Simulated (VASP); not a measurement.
# VASP 6.6.1 run: RbCl

INCAR

```
LWAVE = .FALSE.
NSW = 0
NELM = 58
ISIF = 2
LREAL = .FALSE.
IBRION = -1
METAGGA = MS2
ISMEAR = -1
NBANDS = 15
PREC = Accurate
LASPH = .TRUE.
SIGMA = 0.02
ENCUT = 520
EDIFF = 1E-7
LCHARG = .FALSE.
```

KPOINTS

```
KPOINTS created by Atomic Simulation Environment
0
Gamma
6 6 6
0 0 0
```

POSCAR

```
Rb Cl
 1.0000000000000000
     0.0000000000000000    3.3058128383003114    3.3058128383003114
     3.3058128383003114    0.0000000000000000    3.3058128383003114
     3.3058128383003114    3.3058128383003114    0.0000000000000000
 Rb  Cl
   1   1
Cartesian
 -0.0000000000000000 -0.0000000000000000  0.0000000000000000
  3.3058128383003109  3.3058128383003109  3.3058128383003109
```

The recommended PBE PAW datasets give the neutral cell 16 valence electrons.

Command

```
mpirun -np 1 vasp_std
```

Task: How does this run end, and what does it give?

Result: It converged. Results: gap between bands v and c on the k mesh 5.59 eV; least direct gap on the k mesh 5.59 eV; pressure 0.1 GPa. Band v is the last that the valence electrons fill when counted band by band, and c is the next.

OSZICAR

```
N       E                     dE             d eps       ncg     rms          rms(c)
DAV:   1     0.609524422209E+02    0.60952E+02   -0.65353E+03   480   0.884E+02
DAV:   2    -0.183531221995E+02   -0.79306E+02   -0.72306E+02   696   0.168E+02
DAV:   3    -0.237899316178E+02   -0.54368E+01   -0.53716E+01   701   0.439E+01
DAV:   4    -0.238720593550E+02   -0.82128E-01   -0.82040E-01   544   0.612E+00
DAV:   5    -0.238730585934E+02   -0.99924E-03   -0.99919E-03   663   0.636E-01    0.565E+00
DAV:   6    -0.114725471130E+02    0.12401E+02   -0.11000E+01   804   0.199E+01    0.267E+00
DAV:   7    -0.126857509296E+02   -0.12132E+01   -0.53177E+00   585   0.842E+00    0.315E+00
DAV:   8    -0.124932191469E+02    0.19253E+00   -0.14601E-01   671   0.318E+00    0.146E+00
DAV:   9    -0.125074531555E+02   -0.14234E-01   -0.16709E-01   734   0.265E+00    0.863E-01
DAV:  10    -0.125089426945E+02   -0.14895E-02   -0.64533E-03   599   0.745E-01    0.281E-01
DAV:  11    -0.125111462833E+02   -0.22036E-02   -0.68938E-03   571   0.597E-01    0.302E-01
DAV:  12    -0.125103055257E+02    0.84076E-03   -0.70749E-04   609   0.249E-01    0.129E-01
DAV:  13    -0.125102833300E+02    0.22196E-04   -0.40777E-04   712   0.121E-01    0.328E-02
DAV:  14    -0.125102894805E+02   -0.61505E-05   -0.45799E-05   727   0.469E-02    0.146E-02
DAV:  15    -0.125102901332E+02   -0.65271E-06   -0.74888E-07   627   0.729E-03    0.106E-02
DAV:  16    -0.125102939537E+02   -0.38206E-05   -0.42239E-06   711   0.150E-02    0.196E-03
DAV:  17    -0.125102937193E+02    0.23440E-06   -0.40260E-08   531   0.171E-03    0.136E-03
DAV:  18    -0.125102934053E+02    0.31400E-06   -0.15228E-08   324   0.126E-03    0.369E-04
DAV:  19    -0.125102932486E+02    0.15669E-06   -0.93282E-09   324   0.698E-04    0.136E-04
DAV:  20    -0.125102932639E+02   -0.15290E-07   -0.23954E-09   268   0.246E-04
   1 F= -.12510293E+02 E0= -.12510293E+02  d E =-.479840E-11
```

On sound settings PBE gives a gap of 4.95 eV on its mesh and a pressure of 0.6 GPa for the intended cell.

The VASP run behind this (2 atoms in its input) took 84 s of wall time on one MPI rank of Intel Xeon Platinum 8488C. The host was shared with other jobs, which can slow a run.
